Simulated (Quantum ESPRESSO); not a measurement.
# TiO (P1) in Quantum ESPRESSO: convergence with k mesh

Aim: find how far k mesh must go before the results for TiO settle, at PBE. This setting moves, with any that are tied to it; all else stays.

Program: Quantum ESPRESSO 7.5. These are calculated values, not measurements. Logs are shortened: lines on timing, memory, paths and dates and some standing lists are left out, and cuts for length are marked.

## 1. The cell of the first run

The typed cell holds 2 atoms: a = 3.009 Å, b = 3.009 Å, c = 3.680 Å, α = 90.00°, β = 90.00°, γ = 90.00°.

The cell was built by a generator and needn't be a form met in nature.

The cell isn't the ideal one: atoms moved at random, drawn with an rms of 0.05 Å.

## 2. With k mesh 1 × 1 × 1

Input file pw.in:

```
&CONTROL
  calculation = 'scf'
  prefix = 'pwscf'
  outdir = './tmp'
  pseudo_dir = './pseudo'
  tprnfor = .true.
  tstress = .true.
  disk_io = 'nowf'
/
&SYSTEM
  ibrav = 0
  nat = 2
  ntyp = 2
  ecutwfc = 55
  ecutrho = 440
  nbnd = 15
  occupations = 'smearing'
  smearing = 'fd'
  degauss = 0.00367493
/
&ELECTRONS
  conv_thr = 4d-10
  electron_maxstep = 120
  mixing_beta = 0.5
/
ATOMIC_SPECIES
Ti    47.8670 ti_pbe_v1.4.uspp.F.UPF
O     15.9990 O.pbe-n-kjpaw_psl.0.1.UPF
CELL_PARAMETERS angstrom
   3.0093900000    0.0000000000    0.0000000000
   0.0000000000    3.0093900000    0.0000000000
   0.0000000000    0.0000000000    3.6804200000
ATOMIC_POSITIONS crystal
Ti     0.0107780000   -0.0057140000   -0.0093440000
O      0.0000130000    0.0180340000    0.4981710000
K_POINTS automatic
1 1 1 0 0 0
```

Potentials or basis: SSSP 1.3 efficiency PBE.

On the command line:

```bash
> OMP_NUM_THREADS=1 pw.x -in pw.in > pw.out
```

pw.out:

```text
This program is part of the open-source Quantum ESPRESSO suite
     for quantum simulation of materials; please cite
         "P. Giannozzi et al., J. Phys.:Condens. Matter 21 395502 (2009);
         "P. Giannozzi et al., J. Phys.:Condens. Matter 29 465901 (2017);
         "P. Giannozzi et al., J. Chem. Phys. 152 154105 (2020);
     in publications or presentations arising from this work. More details at

     file O.pbe-n-kjpaw_psl.0.1.UPF: wavefunction(s)  2P renormalized

     G-vector sticks info
     --------------------
     sticks:   dense  smooth     PW     G-vecs:    dense   smooth      PW
     Sum        1125     569    145                35019    12385    1561

     Using Slab Decomposition

     bravais-lattice index     =            0
     lattice parameter (alat)  =       5.6869  a.u.
     unit-cell volume          =     224.9318 (a.u.)^3
     number of atoms/cell      =            2
     number of atomic types    =            2
     number of electrons       =        18.00
     number of Kohn-Sham states=           15
     kinetic-energy cutoff     =      55.0000  Ry
     charge density cutoff     =     440.0000  Ry
     scf convergence threshold =      4.0E-10
     mixing beta               =       0.5000
     number of iterations used =            8  plain     mixing
     Exchange-correlation= SLA  PW   PBX  PBC
                           (   1   4   3   4   0   0   0)

     celldm(1)=   5.686923  celldm(2)=   0.000000  celldm(3)=   0.000000
     celldm(4)=   0.000000  celldm(5)=   0.000000  celldm(6)=   0.000000

     crystal axes: (cart. coord. in units of alat)
               a(1) = (   1.000000   0.000000   0.000000 )
               a(2) = (   0.000000   1.000000   0.000000 )
               a(3) = (   0.000000   0.000000   1.222979 )

     reciprocal axes: (cart. coord. in units 2 pi/alat)
               b(1) = (  1.000000  0.000000  0.000000 )
               b(2) = (  0.000000  1.000000  0.000000 )
               b(3) = (  0.000000  0.000000  0.817676 )

     PseudoPot. # 1 for Ti read from file:
     ti_pbe_v1.4.uspp.F.UPF
     Pseudo is Ultrasoft + core correction, Zval = 12.0
     Generated by new atomic code, or converted to UPF format
     Using radial grid of  851 points,  6 beta functions with:
                l(1) =   0
                l(2) =   0
                l(3) =   1
                l(4) =   1
                l(5) =   2
                l(6) =   2
     Q(r) pseudized with  6 coefficients,  rinner =    1.000   1.000   1.000
                                                       1.000   1.000

     PseudoPot. # 2 for O  read from file:
     O.pbe-n-kjpaw_psl.0.1.UPF
     Pseudo is Projector augmented-wave + core cor, Zval =  6.0
     Generated using "atomic" code by A. Dal Corso  v.5.0.99 svn rev. 10869
     Shape of augmentation charge: BESSEL
     Using radial grid of 1095 points,  4 beta functions with:
                l(1) =   0
                l(2) =   0
                l(3) =   1
                l(4) =   1
     Q(r) pseudized with 0 coefficients

     atomic species   valence    mass     pseudopotential
     Ti               12.00    47.86700     Ti( 1.00)
     O                 6.00    15.99900     O ( 1.00)

     No symmetry found

   Cartesian axes

     site n.     atom                  positions (alat units)
         1        Ti     tau(   1) = (   0.0107780  -0.0057140  -0.0114275  )
         2        O      tau(   2) = (   0.0000130   0.0180340   0.6092525  )

     number of k points=     1  Fermi-Dirac smearing, width (Ry)=  0.0037
                       cart. coord. in units 2pi/alat
        k(    1) = (   0.0000000   0.0000000   0.0000000), wk =   2.0000000

     Dense  grid:    35019 G-vectors     FFT dimensions: (  40,  40,  48)

     Smooth grid:    12385 G-vectors     FFT dimensions: (  27,  27,  36)

     Check: negative core charge=   -0.000003

     Initial potential from superposition of free atoms

     starting charge      17.0000, renormalised to      18.0000

     negative rho (up, down):  1.621E-03 0.000E+00
     Starting wfcs are   14 randomized atomic wfcs +    1 random wfcs

     Self-consistent Calculation

     iteration #  1     ecut=    55.00 Ry     beta= 0.50
     Davidson diagonalization with overlap
     ethr =  1.00E-02,  avg # of iterations =  6.0

     negative rho (up, down):  2.609E-03 0.000E+00

     total energy              =    -160.06977860 Ry
     estimated scf accuracy    <       1.24697233 Ry

     iteration #  2     ecut=    55.00 Ry     beta= 0.50
     Davidson diagonalization with overlap
     ethr =  6.93E-03,  avg # of iterations =  2.0

     negative rho (up, down):  1.236E-03 0.000E+00

     total energy              =    -158.83540132 Ry
     estimated scf accuracy    <      22.59432105 Ry

     iteration #  3     ecut=    55.00 Ry     beta= 0.50
     Davidson diagonalization with overlap
     ethr =  6.93E-03,  avg # of iterations =  2.0

     negative rho (up, down):  1.187E-03 0.000E+00

     total energy              =    -160.60550351 Ry
     estimated scf accuracy    <       0.66550930 Ry

     iteration #  4     ecut=    55.00 Ry     beta= 0.50
     Davidson diagonalization with overlap
     ethr =  3.70E-03,  avg # of iterations =  1.0

     negative rho (up, down):  1.202E-03 0.000E+00

     total energy              =    -160.62561659 Ry
     estimated scf accuracy    <       0.03453445 Ry

     iteration #  5     ecut=    55.00 Ry     beta= 0.50
     Davidson diagonalization with overlap
     ethr =  1.92E-04,  avg # of iterations =  1.0

     negative rho (up, down):  1.212E-03 0.000E+00

     total energy              =    -160.62509575 Ry
     estimated scf accuracy    <       0.04675467 Ry
[... 100 lines left out ...]
     iteration # 17     ecut=    55.00 Ry     beta= 0.50
     Davidson diagonalization with overlap
     ethr =  8.99E-09,  avg # of iterations =  1.0

     negative rho (up, down):  1.424E-03 0.000E+00

     total energy              =    -160.62283770 Ry
     estimated scf accuracy    <       0.00000361 Ry

     iteration # 18     ecut=    55.00 Ry     beta= 0.50
     Davidson diagonalization with overlap
     ethr =  8.99E-09,  avg # of iterations =  1.0

     negative rho (up, down):  1.424E-03 0.000E+00

     total energy              =    -160.62283777 Ry
     estimated scf accuracy    <       0.00000002 Ry

     iteration # 19     ecut=    55.00 Ry     beta= 0.50
     Davidson diagonalization with overlap
     ethr =  9.06E-11,  avg # of iterations =  1.0

     negative rho (up, down):  1.424E-03 0.000E+00

     total energy              =    -160.62283777 Ry
     estimated scf accuracy    <       0.00000007 Ry

     iteration # 20     ecut=    55.00 Ry     beta= 0.50
     Davidson diagonalization with overlap
     ethr =  9.06E-11,  avg # of iterations =  1.0

     negative rho (up, down):  1.424E-03 0.000E+00

     End of self-consistent calculation

          k = 0.0000 0.0000 0.0000 (  1561 PWs)   bands (ev):

   -51.4443 -27.6111 -27.5154 -27.4780 -10.9327   4.2409   4.5753   5.5089
     5.7063   5.8616   8.0845   8.1252   8.4494  11.7953  17.5415

     the Fermi energy is     5.7847 ev

!    total energy              =    -160.62283777 Ry
     estimated scf accuracy    <          7.2E-11 Ry
     smearing contrib. (-TS)   =      -0.00699837 Ry
     internal energy E=F+TS    =    -160.61583940 Ry

     The total energy is F=E-TS. E is the sum of the following terms:
     one-electron contribution =     -73.97723626 Ry
     hartree contribution      =      42.15083405 Ry
     xc contribution           =     -25.33503489 Ry
     ewald contribution        =     -93.97141167 Ry
     one-center paw contrib.   =      -9.48299064 Ry

     convergence has been achieved in  20 iterations

     negative rho (up, down):  1.424E-03 0.000E+00

     Forces acting on atoms (cartesian axes, Ry/au):

     atom    1 type  1   force =     0.09695607   -0.20601184   -0.01687387
     atom    2 type  2   force =    -0.09695607    0.20601184    0.01687387

     Total force =     0.322881     Total SCF correction =     0.000008

     Computing stress (Cartesian axis) and pressure

     negative rho (up, down):  1.424E-03 0.000E+00
          total   stress  (Ry/bohr**3)                   (kbar)     P=      350.45
   0.00034335  -0.00003557   0.00001850           50.51       -5.23        2.72
  -0.00003557   0.00035146  -0.00003924           -5.23       51.70       -5.77
   0.00001850  -0.00003924   0.00645212            2.72       -5.77      949.14

=------------------------------------------------------------------------------=
   JOB DONE.
=------------------------------------------------------------------------------=
```

It took 7.7 s on 1 thread of Arm Neoverse V2, shared host; peak memory 0.16 GiB.

What came out:

| Property | Result |
| --- | --- |
| Free energy | -2185.3850 eV |
| Pressure | 35.0 GPa |
| Largest force | 5.870 eV/Å |

## 3. With k mesh 3 × 3 × 2

Changes to pw.in since step 2:

```diff
@@ -36,2 +36,2 @@
 K_POINTS automatic
-1 1 1 0 0 0
+3 3 2 0 0 0
```

Potentials or basis: SSSP 1.3 efficiency PBE.

On the command line:

```bash
> OMP_NUM_THREADS=1 pw.x -in pw.in > pw.out
```

Run time: 7.6 s. Hardware: 1 thread of Arm Neoverse V2, shared host; peak memory 0.16 GiB.

Results:

```yaml
Free_energy: -2190.2268 eV
Pressure: 0.8 GPa
Largest_force: 1.021 eV/Å
Band_gap_on_the_k_mesh: none (metal or under the smearing width)
```

## 4. With k mesh 4 × 4 × 3

Changes to pw.in since step 3:

```diff
@@ -36,2 +36,2 @@
 K_POINTS automatic
-3 3 2 0 0 0
+4 4 3 0 0 0
```

On the command line:

```bash
> OMP_NUM_THREADS=1 pw.x -in pw.in > pw.out
```

Wall time 12 s (1 thread of Arm Neoverse V2, shared host); peak memory 0.16 GiB.

Results:

```
Free energy            : -2190.3582 eV
Pressure               : -0.6 GPa
Largest force          : 0.515 eV/Å
Band gap on the k mesh : none (metal or under the smearing width)
```

## 5. With k mesh 5 × 5 × 4

Changes to pw.in since step 4:

```diff
@@ -36,2 +36,2 @@
 K_POINTS automatic
-4 4 3 0 0 0
+5 5 4 0 0 0
```

On the command line:

```bash
> OMP_NUM_THREADS=1 pw.x -in pw.in > pw.out
```

Wall time 21 s (1 thread of Arm Neoverse V2, shared host); peak memory 0.17 GiB.

Results:

```
Free energy            : -2190.3792 eV
Pressure               : -0.1 GPa
Largest force          : 0.407 eV/Å
Band gap on the k mesh : none (metal or under the smearing width)
```

## 6. With k mesh 7 × 7 × 5

Changes to pw.in since step 5:

```diff
@@ -36,2 +36,2 @@
 K_POINTS automatic
-5 5 4 0 0 0
+7 7 5 0 0 0
```

Potentials or basis: SSSP 1.3 efficiency PBE.

On the command line:

```bash
> OMP_NUM_THREADS=1 pw.x -in pw.in > pw.out
```

Run time: 40 s. Hardware: 1 thread of Arm Neoverse V2, shared host; peak memory 0.2 GiB.

Results (log left out):

- Free energy: -2190.4196 eV
- Pressure: -0.5 GPa
- Largest force: 0.375 eV/Å
- Band gap on the k mesh: none (metal or under the smearing width)

## 7. With k mesh 8 × 8 × 6

Changes to pw.in since step 6:

```diff
@@ -36,2 +36,2 @@
 K_POINTS automatic
-7 7 5 0 0 0
+8 8 6 0 0 0
```

On the command line:

```bash
> OMP_NUM_THREADS=1 pw.x -in pw.in > pw.out
```

Wall time 60 s (1 thread of Arm Neoverse V2, shared host); peak memory 0.23 GiB.

Results (log left out):

```
Free energy            : -2190.4233 eV
Pressure               : -0.3 GPa
Largest force          : 0.369 eV/Å
Band gap on the k mesh : none (metal or under the smearing width)
```

## 8. With k mesh 9 × 9 × 7

Changes to pw.in since step 7:

```diff
@@ -36,2 +36,2 @@
 K_POINTS automatic
-8 8 6 0 0 0
+9 9 7 0 0 0
```

On the command line:

```bash
> OMP_NUM_THREADS=1 pw.x -in pw.in > pw.out
```

Wall time 85 s (1 thread of Arm Neoverse V2, shared host); peak memory 0.26 GiB.

It converged, with:

```yaml
Free_energy: -2190.4294 eV
Pressure: -0.3 GPa
Largest_force: 0.365 eV/Å
Band_gap_on_the_k_mesh: none (metal or under the smearing width)
```

## 9. With k mesh 11 × 11 × 8

Changes to pw.in since step 8:

```diff
@@ -36,2 +36,2 @@
 K_POINTS automatic
-9 9 7 0 0 0
+11 11 8 0 0 0
```

Potentials or basis: SSSP 1.3 efficiency PBE.

On the command line:

```bash
> OMP_NUM_THREADS=1 pw.x -in pw.in > pw.out
```

Run time: 2.4 min. Hardware: 1 thread of Arm Neoverse V2, shared host; peak memory 0.33 GiB.

The run converged. Its results:

```
Free energy            : -2190.4297 eV
Pressure               : -0.5 GPa
Largest force          : 0.365 eV/Å
Band gap on the k mesh : none (metal or under the smearing width)
```

## 10. With k mesh 13 × 13 × 10

Changes to pw.in since step 9:

```diff
@@ -36,2 +36,2 @@
 K_POINTS automatic
-11 11 8 0 0 0
+13 13 10 0 0 0
```

On the command line:

```bash
> OMP_NUM_THREADS=1 pw.x -in pw.in > pw.out
```

Run time: 4.2 min. Hardware: 1 thread of Arm Neoverse V2, shared host; peak memory 0.46 GiB.

The run converged. Its results:

| Property | Result |
| --- | --- |
| Free energy | -2190.4271 eV |
| Pressure | -0.4 GPa |
| Largest force | 0.363 eV/Å |
| Band gap on the k mesh | none (metal or under the smearing width) |

## 11. Summary

```
      k mesh  energy less the tightest run, at zero smearing (meV/atom)  pressure (GPa)  largest force (eV/Å)  SCF cycles  CPU time (s)  peak memory (GiB)
   1 × 1 × 1                                                    2540.97           35.04                 5.870          20           7.7               0.16
   3 × 3 × 2                                                     102.03            0.81                 1.021          11           7.6               0.16
   4 × 4 × 3                                                      33.21           -0.61                 0.515          11            12               0.16
   5 × 5 × 4                                                      25.96           -0.09                 0.407          12            21               0.17
   7 × 7 × 5                                                       5.27           -0.53                 0.375          11            40                0.2
   8 × 8 × 6                                                       3.22           -0.28                 0.369          11            60               0.23
   9 × 9 × 7                                                      -1.59           -0.31                 0.365          11            85               0.26
 11 × 11 × 8                                                      -1.35           -0.49                 0.365          11           140               0.33
13 × 13 × 10                                                       0.00           -0.42                 0.363          11           250               0.46
```

Against the tightest run, the pressure stays within 0.1 GPa from 11 × 11 × 8 on; the largest force stays within 0.005 eV/Å from 9 × 9 × 7 on. Not settled before the last step: the energy (to 1 meV/atom). Meshes of other sizes hit other points, so gaps and Fermi surfaces needn't settle smoothly. The tightest run that finished is the yardstick and may itself not be fully converged.

Caveats: semilocal functionals often make such compounds metallic where correlation or magnetic order opens a gap, which also shifts bond lengths.
